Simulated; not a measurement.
## Boltzmann transport of SiSnGe2 at constant τ

Method: DFT PBEsol, scalar-relativistic, plane waves, PAW. Plane waves to 420 eV; Γ-centred k mesh 10×10×8; Fermi-Dirac smearing of 0.15 eV. No spin polarisation.

Equilibrium structure at this level:
```xyz
4
Lattice="4.1051 0.0000 0.0000 0.0000 4.1051 0.0000 0.0000 0.0000 5.8538" Properties=species:S:1:pos:R:3 pbc="T T T"
Si    0.0000    0.0000    0.0000
Sn    2.0526    2.0526    2.9269
Ge    2.0526    0.0000    4.5349
Ge    0.0000    2.0526    1.3189
```

The cell was built by swapping an element in a database structure (itself possibly hypothetical) and relaxing; it need not be the stable form of this composition. In a metal these results depend on the k mesh and the smearing. Spin–orbit coupling is left out, which matters for heavy elements.

Constant relaxation time and rigid bands. The levels are interpolated over the whole zone and filled by a Fermi function at the stated temperature, with the chemical potential set by the electron count. Seebeck coefficients of a few μV/K are small differences and uncertain even in sign.

Q: Give the Drude plasma energies, the density of states at the chemical potential and σ/τ at 300 K.

A:
- Plasma energy xx, yy, zz: 0.29, 0.29, 0.24 eV
- Density of states (thermally broadened): 0.03 states/eV/cell
- Conductivity over τ, xx, yy, zz: 0.0, 0.0, 0.0 ×10²⁰ (Ω·m·s)⁻¹

Q: And the Seebeck coefficient (μV/K)?

A:
```json
{"T (K)": "300", "Sxx": "-7.3", "Syy": "-7.3", "Szz": "-3.9"}
{"T (K)": "600", "Sxx": "-34.9", "Syy": "-34.9", "Szz": "-18.9"}
{"T (K)": "900", "Sxx": "-55.3", "Syy": "-55.3", "Szz": "-26.6"}
```

The bands only touch here, so at this level the crystal is a zero-gap semiconductor or semimetal, not an ordinary metal; spin–orbit coupling, left out, can open or move such a gap.

Cost: 1 run of about 3.9 core-minutes, on Arm Neoverse V2 (shared hosts).